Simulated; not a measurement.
**CdH2O2 (database structure): how the settings move a single-point run**

Question: which choices in the input matter for CdH2O2 (database structure)?

Program: an electronic-structure code. Level of theory: reference: DFT PBE, plane waves, PAW, scalar-relativistic, no spin polarisation. These are calculated values, not measurements.

## (1) Starting point

Symmetry: Cm, No. 8, monoclinic system. Conventional cell: a = 6.571 Å, b = 10.287 Å, c = 3.425 Å, α = 90.00°, β = 119.88°, γ = 90.00°. Cd (site symmetry 1) has 6 O at 2.26 to 2.45 Å as nearest neighbours. H (site symmetry 1) is surrounded by 1 O at 0.98 Å. H (site symmetry m) has 1 O at 1.12 Å as nearest neighbours. O (site symmetry m) has 4 Cd at 2.37 to 2.45 Å as nearest neighbours. O (site symmetry 1) is surrounded by 1 H at 0.98 Å. H (site symmetry m) has 1 O at 1.06 Å as nearest neighbours. O (site symmetry m) is surrounded by 2 H at 1.06 to 1.12 Å.

As a file:

```cif
data_structure
_symmetry_space_group_name_H-M 'Cm'
_symmetry_Int_Tables_number 8
_cell_length_a 6.5712
_cell_length_b 10.2869
_cell_length_c 3.4253
_cell_angle_alpha 90.000
_cell_angle_beta 119.884
_cell_angle_gamma 90.000
_cell_volume 200.75
loop_
_atom_site_label
_atom_site_type_symbol
_atom_site_symmetry_multiplicity
_atom_site_Wyckoff_symbol
_atom_site_fract_x
_atom_site_fract_y
_atom_site_fract_z
_atom_site_occupancy
Cd1 Cd 4 b 0.00000 0.84746 0.00000 1
H1 H 4 b 0.98604 0.66196 0.48662 1
H2 H 2 a 0.50000 0.00000 0.33200 1
O1 O 2 a 0.88500 0.00000 0.37400 1
O2 O 4 b 0.12100 0.72040 0.61600 1
H3 H 2 a 0.33400 0.00000 0.58400 1
O3 O 2 a 0.31300 0.00000 0.25500 1
```

## (2) Reference

Contents of input.yaml:

```yaml
crystal:
  lattice:
    - [-0.090864, 0.0, 3.424071]
    - [5.699407, 0.0, 0.0]
    - [2.804271, 5.143453, 1.712036]
  atoms:
    - { symbol: Cd, position: [0.84746, 0.84746, 0.30508] }
    - { symbol: Cd, position: [0.15254, 0.15254, 0.69492] }
    - { symbol: H, position: [0.162532, 0.675914, 0.67609] }
    - { symbol: H, position: [0.838622, 0.352004, 0.32391] }
    - { symbol: H, position: [0.832, 0.5, 0.0] }
    - { symbol: O, position: [0.489, 0.115, 0.0] }
    - { symbol: O, position: [0.2154, 0.5994, 0.5592] }
    - { symbol: O, position: [0.7746, 0.1586, 0.4408] }
    - { symbol: H, position: [0.25, 0.666, 0.0] }
    - { symbol: O, position: [0.942, 0.687, 0.0] }
  symmetry: { tolerance: 0.0003 }
kpoints:
  mp_grid: { grid: [6, 6, 6], shift: [0, 0, 0] }
magnetization:
  spin_polarized: false
scf:
  occupations: { method: fermi_dirac }
hamiltonian:
  pseudopotentials: { kind: paw }
  xc: pbe
basis:
  ecutwfc: 420
output:
  forces: true
  stress: true
  eigenvalues: true
```

The run is started by

```bash
> dft run input.yaml --threads 1 --pin off --max-ram 2560MiB --backend cpu --events-out ev --progress --plain --runs-dir out
```

What it wrote (excerpt; [...] marks lines left out):

```text
Warning: RAYON_NUM_THREADS=1 ignored (pool sized by the plan → 1); use --threads N
[...]
Pseudopotentials: kind: paw
Pseudopotential: Cd, paw, valence charge 20, recommended cutoff 420 eV (normal), Cd.paw
Pseudopotential: H, paw, valence charge 1, recommended cutoff 420 eV (normal), H.paw
Pseudopotential: O, paw, valence charge 6, recommended cutoff 420 eV (normal), O.paw
Functional definition: PBE
[...]
Crystal: 10 atoms, lattice volume = 100.375 Å³
Basis set: ecut = 420 eV, 1965 PW (Γ), exchange–correlation on 48×80×90 points (8 copies of the dense FFT grid, shifted against one another)
Bands: 44, of which v1, the nominal top of the filled ones, is band 34 counted from 1 (33 counted from 0)
Symmetry: 2 space group operations
Space group: Cm (ITA 8), of the structure as read, at distance tolerance 1.4e-3 Å
k-points: 68 of 216 (time reversal used)
[...]
SCF iter   1: F=—  HF=-18840.018231 eV  |F-HF|=—  |Δ(HF+E_count)|=         —  Δρ=2.10e-3  dr2=3.15e-3  ethr=1.77e-3  ⟨swp⟩=5.8  Hψ=11000  notcnv=0  defer=63
[...]
SCF iter   8: F=-18840.018628 eV  HF=-18840.018628 eV  |F-HF|=2.70e-8  |Δ(HF+E_count)|=   6.20e-8  Δρ=6.62e-6  dr2=3.44e-8  ethr=1.47e-10  ⟨swp⟩=9.1  Hψ=12867  notcnv=0
[...]
SCF converged after 8 iterations
Free energy (F): -18840.018628 eV
[...]
E sigma→0 (E₀):  -18840.015094 eV
Entropy (-TS):   -0.007070 eV (-0.707 meV/atom)
Fermi energy:    7.671735 eV
[...]
--- Forces (eV/Å), atoms counted from 1 ---
  atom   1  Cd     1.23295654    -0.89015440    -0.07061748
  atom   2  Cd     1.23295646     0.89015453    -0.07061739
  atom   3  H     -0.49547759    -0.01146526    -0.00592198
  atom   4  H     -0.49547759     0.01146522    -0.00592198
  atom   5  H      2.27384863     0.00000007     0.79256349
  atom   6  O     -0.50235155    -0.00000003     0.04164500
  atom   7  O      0.45867695    -0.43073360     0.03922989
  atom   8  O      0.45867691     0.43073365     0.03922993
[...]
--- Stress (GPa, compression-positive) ---
       -0.222320      -0.000000      -3.084514
       -0.000000       9.173917       0.000001
       -3.084515       0.000001      -5.043581
  P = ⅓ Tr σ = 1.3027 GPa (13.027 kbar)
--- Band table (eV; the first three rows and the last of 68) ---
[...]
```

It took 26 s on 1 thread of Arm Neoverse V1, shared host; peak memory 0.46 GiB.

## (3) Variant: occupations.method tetrahedron_uncorrected

Changes to input.yaml since step 2:

```diff
@@ -22,3 +22,3 @@
 scf:
-  occupations: { method: fermi_dirac }
+  occupations: { method: tetrahedron_uncorrected }
 hamiltonian:
```

The run is started by

```bash
> dft run input.yaml --threads 1 --pin off --max-ram 2560MiB --backend cpu --events-out ev --progress --plain --runs-dir out
```

What it wrote (excerpt; [...] marks lines left out):

```text
Warning: RAYON_NUM_THREADS=1 ignored (pool sized by the plan → 1); use --threads N
[...]
[... 5 set-up lines as earlier in the session ...]
[...]
Crystal: 10 atoms, lattice volume = 100.375 Å³
Basis set: ecut = 420 eV, 1965 PW (Γ), exchange–correlation on 48×80×90 points (8 copies of the dense FFT grid, shifted against one another)
Bands: 44, of which v1, the nominal top of the filled ones, is band 34 counted from 1 (33 counted from 0)
[... 2 set-up lines as earlier in the session ...]
k-points: 68 of 216 (time reversal used)
[...]
SCF iter   8: F=-18840.014919 eV  HF=-18840.014919 eV  |F-HF|=2.87e-8  |Δ(HF+E_count)|=   7.87e-8  Δρ=7.78e-6  dr2=4.78e-8  ethr=1.47e-10  ⟨swp⟩=7.2  Hψ=12232  notcnv=0
[...]
SCF converged after 8 iterations
Free energy (F): -18840.014919 eV
[...]
E sigma→0 (E₀):  -18840.014919 eV
Fermi energy:    7.412693 eV
[...]
--- Forces (eV/Å), atoms counted from 1 ---
  atom   1  Cd     1.23771656    -0.90130991    -0.06996560
  atom   2  Cd     1.23771647     0.90131004    -0.06996551
  atom   3  H     -0.49977358    -0.01476717    -0.00625576
  atom   4  H     -0.49977358     0.01476712    -0.00625575
  atom   5  H      2.27569141     0.00000007     0.79661197
  atom   6  O     -0.50612265    -0.00000003     0.04173418
  atom   7  O      0.46356608    -0.42594498     0.03887003
  atom   8  O      0.46356604     0.42594502     0.03887007
[...]
--- Stress (GPa, compression-positive) ---
       -0.255439      -0.000000      -3.094993
       -0.000000       9.153377       0.000001
       -3.094994       0.000001      -5.056691
  P = ⅓ Tr σ = 1.2804 GPa (12.804 kbar)
--- Band table (eV; the first three rows and the last of 68) ---
[...]
```

Run time: 27 s. Hardware: 1 thread of Arm Neoverse V1, shared host; peak memory 0.45 GiB.

Changing the smearing hardly moves the energy: 0.0 meV/atom.

## (4) A further run, with the input changed

Changes to input.yaml since step 2:

```diff
@@ -32 +32,2 @@
   eigenvalues: true
+total_charge: 1
```

The run is started by

```bash
> dft run input.yaml --threads 1 --pin off --max-ram 2560MiB --backend cpu --events-out ev --progress --plain --runs-dir out
```

What it wrote (excerpt; [...] marks lines left out):

```text
Warning: RAYON_NUM_THREADS=1 ignored (pool sized by the plan → 1); use --threads N
[...]
[... 5 set-up lines as earlier in the session ...]
[...]
Crystal: 10 atoms, lattice volume = 100.375 Å³
Basis set: ecut = 420 eV, 1965 PW (Γ), exchange–correlation on 48×80×90 points (8 copies of the dense FFT grid, shifted against one another)
Bands: 44, of which v1, the nominal top of the filled ones, is band 34 counted from 1 (33 counted from 0)
[... 2 set-up lines as earlier in the session ...]
k-points: 68 of 216 (time reversal used)
[...]
SCF converged after 11 iterations
Free energy (F): -18846.703510 eV
[...]
E sigma→0 (E₀):  -18846.633262 eV
Entropy (-TS):   -0.140497 eV (-14.050 meV/atom)
Fermi energy:    6.043080 eV
[...]
--- Forces (eV/Å), atoms counted from 1 ---
  atom   1  Cd     0.84487228    -0.26065225    -0.12653016
  atom   2  Cd     0.84487226     0.26065235    -0.12653014
  atom   3  H     -0.25818281     0.15605933     0.00331881
  atom   4  H     -0.25818280    -0.15605935     0.00331880
  atom   5  H      2.82952244     0.00000009     0.95131853
  atom   6  O     -0.38964157    -0.00000002     0.02318031
  atom   7  O      0.24422244    -0.86411864     0.03073070
  atom   8  O      0.24422236     0.86411866     0.03073079
[...]
--- Stress (GPa, compression-positive) ---
        0.086020      -0.000000      -2.963050
       -0.000000       7.682556       0.000001
       -2.963051       0.000001      -6.111898
  P = ⅓ Tr σ = 0.5522 GPa (5.522 kbar)
--- Band table (eV; the first three rows and the last of 68) ---
[...]
```

Wall time 35 s (1 thread of Arm Neoverse V1, shared host); peak memory 0.46 GiB.

## (5) Can this result be trusted?

The program finished normally. Convergence says nothing about whether the input makes sense.

In the input, total_charge is 1. With this charge the calculation describes a differently charged system.

The way back: delete total_charge (the default then holds).

Total energies don't compare across a change of charge; the pressure goes from 1.3 to 0.6 GPa, the Fermi level moves into a band, so no gap parts filled from empty levels (it was 0.05 eV) and the largest force goes from 4.84 to 4.69 eV/Å. A charged periodic cell is neutralised by a uniform background, so its energy and pressure also depend on the cell's size.

(Continued in part 2 of 2.)
